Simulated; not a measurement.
The elements of this relaxed trial crystal are hidden behind letters.

```
lattice vectors (Å)
   4.2019    0.0000    0.0000
   0.0000    4.2019    0.0000
   0.0000    0.0000   17.7810
fractional positions
X 0.0000 0.0000 0.8340
X 0.5000 0.5000 0.0000
X 0.0000 0.0000 0.1660
X 0.5000 0.5000 0.3320
X 0.5000 0.5000 0.6680
Z 0.0000 0.0000 0.5000
Q 0.5000 0.0000 0.0830
Q 0.0000 0.5000 0.2490
Q 0.5000 0.0000 0.4148
Q 0.0000 0.5000 0.5852
Q 0.5000 0.0000 0.7510
Q 0.0000 0.5000 0.9170
```

Level of theory: DFT PBE, scalar-relativistic, plane waves, PAW. The final run on the 12-atom cell used 420 eV, a Γ-centred 6×6×2 mesh, 0.02 eV smearing and no spin polarisation.

```
Space group                               : P-4m2 (No. 115)
Conventional cell                         : a = 4.202 Å, c = 17.781 Å
Volume per atom                           : 26.16 Å³
Density                                   : 5.05 g/cm³
Energy over the elements                  : −0.573 eV/atom
Gap on the 6×6×2 mesh of the 12-atom cell : 0.71 eV
```

Energies are uncorrected and count from the elements' standard states at the same level.

Question: X is a d-block element of period 5, Z is a d-block element of period 6 and Q is a p-block element of period 3. Which elements are they?

Answer: X = Cd, Z = Hg, Q = S, so the formula is Cd5HgS6. Density times volume gives a mean mass of 5.05 × 26.16/1.6605 = 79.6 u per atom, and this set has 79.6 u. Cd on a site of symmetry 2mm has 4 S at 2.57 Å; around Hg lie 4 S at 2.59 Å; S on its first site is surrounded by 4 Cd at 2.57 Å; 4 more sites not described. Other sets within the hints have nearly the same mass, so mass alone doesn't settle it; this one was computed.

Spin–orbit coupling, which can matter for Hg, is left out. Kohn–Sham gaps at this level usually fall short of measured ones. The missing spin–orbit coupling can work the other way here. A structure relaxed within its symmetry needn't be a true minimum.

Wall time of the runs with 12 atoms in the input, where recorded: PBE single point, 21 s; PBE cell relaxation (2 runs), 81 s to 6.4 min each. They ran on one thread of Intel Xeon at 2.5 GHz (Skylake/Cascade Lake). Launch command: `dft run input.yaml --threads 1 --pin off --max-ram 2560MiB --backend cpu --events-out ev --progress --plain --runs-dir out`. This isn't a like-for-like benchmark. The hosts were shared, and the program was a development build.
